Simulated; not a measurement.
## Two states of FeCl$_{2}$

```
CELL_PARAMETERS angstrom
3.55698 6.16087 0.00000
-1.77849 3.08044 0.00000
0.00000 0.00000 5.76034
ATOMIC_POSITIONS crystal
Fe 0.00000 0.00000 0.00000
Fe 0.50000 0.00000 0.00000
Cl 0.16665 0.33340 0.25000
Cl 0.66665 0.33340 0.25000
Cl 0.33335 0.66660 0.75000
Cl 0.83335 0.66660 0.75000
```

Method: PBE, with U_eff = 2.36 eV on Fe d (all-electron-ortho-atomic projectors); PAW, plane waves to 420 eV, 3×6×3 (shifted by 0, 0, 0.5 steps) mesh, fermi-dirac occupations (width 0.0179 eV), atoms fixed.

State A: Fe1 up, Fe2 up (collinear spin). State B: Fe1 up, Fe2 down (collinear spin).

Question: Which state is lower, and how do they differ?

Answer: They are level within 1 meV an atom.

| state | free energy (meV/atom) | largest moment in a small sphere (μB) | net moment (μB/cell) | gap on mesh (eV) | pressure (GPa) | largest force (eV/Å) |
| --- | --- | --- | --- | --- | --- | --- |
| A | 0.0 | 3.56 | 8.00 | 1.90 | 1.0 | 0.42 |
| B | 0.6 | 3.55 | 0.00 | 2.14 | 0.9 | 0.43 |

Origin: a known structure type with other elements, at an estimated volume, so it need not be a known compound. Caveats: the state breaks the symmetry of the cell; gaps of Fe, Co and Ni magnets come out low on these datasets; an odd or shifted mesh can miss the band edges, so this level's true gap may be smaller.

Of two timed runs behind this (inputs of 6 atoms), the shorter took 42 s of wall time and the longer 68 s, on one thread (processor not recorded). The program was a development build.
